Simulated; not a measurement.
Input

```yaml
crystal:
  lattice:
    - [3.539010114, 0.0, 0.0]
    - [-1.769505057, 3.0648726629, 0.0]
    - [0.0, 0.0, 5.5624928312]
  atoms:
    - { symbol: Tl, position: [0.3333333333, 0.6666666667, 0.25] }
    - { symbol: Tl, position: [0.6666666667, 0.3333333333, 0.75] }
hamiltonian:
  xc: r2scan
  pseudopotentials:
    kind: paw_fr
    paw:
      Tl: "pseudopotentials/Tl.paw"
basis:
  ecutwfc: 500
  fft_grid_basis: typed
kpoints:
  mp_grid: { grid: [10, 10, 6], shift: [0, 0, 0] }
magnetization:
  noncollinear: true
  spin_orbit: true
scf:
  occupations: { method: fermi_dirac, width: 0.1 }
```

and its output:

```
Engine: dft, x86_64-unknown-linux-gnu
Pseudopotentials: kind: paw_fr
Pseudopotential: Tl, paw_fr, valence charge 13, recommended cutoff 500 eV (meta_gga) 
Functional definition: r2SCAN
  parameter k0 = 0.174
  parameter k1 = 0.065
  parameter a1 = 4.9479
  exchange = r2scan_x(k0 = k0, k1 = k1, a1 = a1)
  correlation = r2scan_c
non-collinear run that drives no moment, with spin-orbit: no starting moment large enough to seed its density (crystal.atoms[].spin), no starting occupations that ask for one, no magnetisation constraint and no magnetic field, so the semilocal B_xc is pinned to zero
Crystal: 2 atoms, lattice volume = 60.334 Å³
Basis set: ecut = 500 eV, 1509 PW (Γ), exchange–correlation on 108×108×180 points (64 copies of the dense FFT grid, shifted against one another)
Bands: 34, of which v1, the nominal top of the filled ones, is band 26 counted from 1 (25 counted from 0)
Symmetry: 24 space group operations + 24 with time reversal
Magnetic group: BNS 194.264 (UNI 1494), of the structure as read, at distance tolerance 3.9e-5 Å
k-points: 56 of 600
Projection manifold: j_resolved (fully-relativistic pseudo-atomic orbitals)
Non-local potential: Tl, projectors of the file, l = 0: 2, l = 1: 4, l = 2: 4, l = 3: 2
PAW form: soft (Blöchl's): semilocal exchange-correlation on the pseudo side does not see the compensation charge
PAW frozen core: Tl, regenerated for the run's functional (the file was generated under x = pbe(κ = 0.804, μ = 0.2195149727645171), c = pbe(β = 0.06672455060314922))
PAW one-centre angular grid: Tl, 590 points (default); XC on 273 of its mesh's 2893 points in the sphere
Initial density: superposition of atomic densities (chi_scale 0.1, normalization cell)
Initial wavefunctions: pseudopotential atomic-orbital guess
Functional: x = r2scan, c = r2scan; τ floored in thin density (d = 2e-4 eV/Å³)
iter 1 solved again at ethr=1.28e-4 eV; its pass at ethr=3.10e-3 eV (dr2=3.33e-2 eV) is discarded
SCF iter   1: F=—  HF=-22851.399968 eV  |F-HF|=—  |Δ(HF+E_count)|=         —  Δρ=8.62e-3  dr2=3.54e-2  dr2_τ=1.02e-3  dr2_m=0.00e0 (ungated)  ethr=1.28e-4  |M|=0.00e0 ∫|m|=0.00e0 μB  |m|>n=0.0e0 m-floor=0.0e0 τ_xc=0.0e0  β_m=0.30  ⟨swp⟩=1.2  Hψ=5878  notcnv=0
spin=Noncollinear: Kerker preconditioning applied to the charge; magnetization (m_x, m_y, m_z) channels mix plain (no charge-response kernel on spin).
SCF iter   2: F=—  HF=-22851.398697 eV  |F-HF|=—  |Δ(HF+E_count)|=   1.27e-3  Δρ=6.71e-3  dr2=2.09e-2  dr2_τ=1.48e-4  dr2_m=0.00e0 (ungated)  ethr=1.28e-4  |M|=0.00e0 ∫|m|=0.00e0 μB  |m|>n=0.0e0 m-floor=0.0e0 τ_xc=0.0e0  β_m=0.65  ⟨swp⟩=1.0  Hψ=952  notcnv=0
SCF iter   3: F=—  HF=-22851.401184 eV  |F-HF|=—  |Δ(HF+E_count)|=   2.49e-3  Δρ=1.03e-3  dr2=7.53e-4  dr2_τ=1.42e-5  dr2_m=0.00e0 (ungated)  ethr=8.04e-5  |M|=0.00e0 ∫|m|=0.00e0 μB  |m|>n=0.0e0 m-floor=0.0e0 τ_xc=0.0e0  β_m=0.75  ⟨swp⟩=2.8  Hψ=1683  notcnv=0
SCF iter   4: F=—  HF=-22851.401582 eV  |F-HF|=—  |Δ(HF+E_count)|=   3.98e-4  Δρ=3.83e-4  dr2=8.59e-5  dr2_τ=1.02e-6  dr2_m=0.00e0 (ungated)  ethr=2.89e-6  |M|=0.00e0 ∫|m|=0.00e0 μB  |m|>n=0.0e0 m-floor=0.0e0 τ_xc=0.0e0  β_m=0.88  ⟨swp⟩=2.5  Hψ=1707  notcnv=0
SCF iter   5: F=—  HF=-22851.401697 eV  |F-HF|=—  |Δ(HF+E_count)|=   1.15e-4  Δρ=8.28e-5  dr2=6.03e-6  dr2_τ=2.22e-8  dr2_m=0.00e0 (ungated)  ethr=3.30e-7  |M|=0.00e0 ∫|m|=0.00e0 μB  |m|>n=0.0e0 m-floor=0.0e0 τ_xc=0.0e0  β_m=0.94  ⟨swp⟩=2.3  Hψ=1609  notcnv=0
SCF iter   6: F=—  HF=-22851.401703 eV  |F-HF|=—  |Δ(HF+E_count)|=   5.63e-6  Δρ=2.14e-5  dr2=3.82e-7  dr2_τ=3.45e-9  dr2_m=0.00e0 (ungated)  ethr=2.32e-8  |M|=0.00e0 ∫|m|=0.00e0 μB  |m|>n=0.0e0 m-floor=0.0e0 τ_xc=0.0e0  β_m=0.97  ⟨swp⟩=2.8  Hψ=1694  notcnv=0
SCF iter   7: F=-22851.401703 eV  HF=-22851.401703 eV  |F-HF|=2.83e-8  |Δ(HF+E_count)|=   3.86e-7  Δρ=7.24e-6  dr2=3.69e-8  dr2_τ=1.68e-10  dr2_m=0.00e0 (ungated)  ethr=3.85e-10  |M|=0.00e0 ∫|m|=0.00e0 μB  |m|>n=0.0e0 m-floor=0.0e0 τ_xc=0.0e0  ⟨swp⟩=2.3  Hψ=1925  notcnv=0
SCF 1 converged in 7 iterations: F = -22851.401703 eV  dr2 = 3.69e-8
SCF converged after 7 iterations
Magnetization: |M| = 0.0000 μB,  M = (+0.0000, +0.0000, +0.0000) μB
Absolute magnetization: 0.0000 μB (∫|m|)
  site 0: m = (+0.0000, +0.0000, +0.0000) μB, |m| = 0.0000 μB  (R = 1.42 Å)
  site 1: m = (+0.0000, +0.0000, +0.0000) μB, |m| = 0.0000 μB  (R = 1.42 Å)
Free energy (F): -22851.401703 eV
Harris-Foulkes:  -22851.401703 eV  (|F-HF|=2.83e-8)
Internal energy: -22851.372290 eV  (E = F + TS)
E sigma→0 (E₀):  -22851.386997 eV
Entropy (-TS):   -0.029413 eV (-14.707 meV/atom)
Fermi energy:    9.515807 eV
--- Per-component energies (eV) ---
  E_band       = -15.220425
  E_kinetic    = 669.269654
  E_local      = -1815.429490  (includes V_loc(G=0)·N_el)
  E_nonlocal   = 632.967002
  E_hartree    = 672.794923
  E_xc         = -436.612914
  E_vxc        = -313.602610  (∫ρ·V_xc dr)
  E_paw        = -20319.072123  (= ΣΔE_a)
  E_vpaw       = -558.193983  (= ΣTr[D̂ρ^β])
  E_aug_tail   = 0.000034  (compensation charges beyond the density's cutoff)
  E_vtau       = 24.177327  (kinetic-family band-sum trace: ∫τ·v_τ [+ j·A + Jᵃ·Aᵃ] dr)
  E_ewald      = -2257.306214
  E_core_change = 2.016839  (= ΣΔE_core)
  E_smearing   = -0.029413  (= −TS)
  E_closure    = -0.000000  (closes the sum)
  Σ components = -22851.401703   (vs F -22851.401703, Δ=0.00e0)
```

Time and hardware: the run behind this (2 atoms in its input) took 41 s (wall time) on one thread (processor not recorded). The program was a development build.
